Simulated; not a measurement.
CoP3: from a trial structure to a relaxed crystal

The calculation used an electronic-structure code, DFT PBE, scalar-relativistic, plane waves, PAW. Cutoff 420 eV, Γ-centred k mesh, Gaussian smearing, no spin polarisation in the final step.

The start puts CoP3 on the Na3As structure type (P6_3/mmc, No. 194), with Co in place of As, P in place of Na, at a guessed volume.

```
Co P
1.0
     4.32135    0.00000    0.00000
    -2.16067    3.74240    0.00000
     0.00000    0.00000    7.54950
Co P
2 6
Direct
  0.33333 0.66667 0.25000
  0.66667 0.33333 0.75000
  0.00000 0.00000 0.25000
  0.00000 0.00000 0.75000
  0.33333 0.66667 0.58330
  0.66667 0.33333 0.08330
  0.33333 0.66667 0.91670
  0.66667 0.33333 0.41670
```

Cell and atoms relax at zero pressure; the relaxation can't lower the symmetry of the start. After a coarse first stage the cell is made exact in the group found at 0.06 Å.

Formation energies are uncorrected and refer to the elements' standard structures at the same level.

Question: What does it relax into?

Answer: It keeps P6_3/mmc (No. 194), but not the shape of the type it started on. Conventional cell: a = 3.991 Å, c = 10.985 Å. Co has 3 P at 2.30 Å and 6 P at 2.55 Å; P on Wyckoff site b (2 atoms of the primitive cell) is coordinated by 3 Co at 2.30 Å and 6 P at 2.55 Å; P on Wyckoff site f (4 atoms of the primitive cell) has 1 P at 2.20 Å, 3 P at 2.55 Å and 3 Co at 2.55 Å.

Space group P6_3/mmc (No. 194). a = 3.991 Å, b = 3.991 Å, c = 10.985 Å, α = 90.00°, β = 90.00°, γ = 120.00°
```tsv
atom	site	symmetry	x	y	z
Co	2c	-6m2	0.3333	0.6667	0.2500
P	2b	-6m2	0.0000	0.0000	0.2500
P	4f	3m.	0.3333	0.6667	0.6499
```

Question: What are its volume, energy, density and gap?

Answer: The volume per atom is 18.9 Å³, the density is 3.3 g/cm³ and the energy over the elements is 0.22 eV/atom. The gap on the 12×12×4 mesh is 0 eV (a metal).

The final run used a 12×12×4 mesh on its 8-atom cell and 0.10 eV smearing. The k mesh leaves about 4 meV/atom of noise in metals. Weakly bound directions are ill-defined at this level, which has no dispersion term. Symmetry constrained the relaxation, so the result can be a saddle point. The steps took about 11 core-minutes in all.